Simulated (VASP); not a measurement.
Here is a VASP 6.6.1 calculation.

Contents of INCAR:

```
  PREC = Accurate
  ENCUT = 520
  EDIFF = 1E-6
  ISMEAR = 0
  SIGMA = 0.02
  LREAL = F
  LASPH = T
  NELM = 80
  ALGO = Normal
  ISIF = 2
  LWAVE = F
  LCHARG = F
  GGA = PE
  IBRION = 2
  NSW = 40
  EDIFFG = -0.02
```

The input KPOINTS:

```
regular mesh
0
Gamma
  8 8 8
```

The input POSCAR:

```
GaAs
1.0
    0.0439677779      2.9144355555      2.9144355555
    2.9144355555      0.0439677779      2.9144355555
    2.9144355555      2.9144355555      0.0439677779
Ga As
1 1
Direct
    0.0000000000      0.0000000000      0.0000000000
    0.2500000000      0.2500000000      0.2500000000
```

Potentials or basis: VASP PAW PBE potentials, release 64 (Ga_d, As).

Run with:

```sh
$ cat potpaw_PBE.64/Ga_d/POTCAR potpaw_PBE.64/As/POTCAR > POTCAR
$ mpirun -np 1 vasp_std > vasp.out
```

(1) Predict the band gap on the k mesh.

(2) What does it give for the energy gained by relaxing?

Answers

(1) none (metal or under the smearing width).

(2) 0.6 meV/atom.

Run time: the PBE relaxation behind this (2 atoms in its input) took 99 s of wall time on one MPI rank of AMD EPYC 7R43 (Zen 3). The host was shared, so the time is rough.
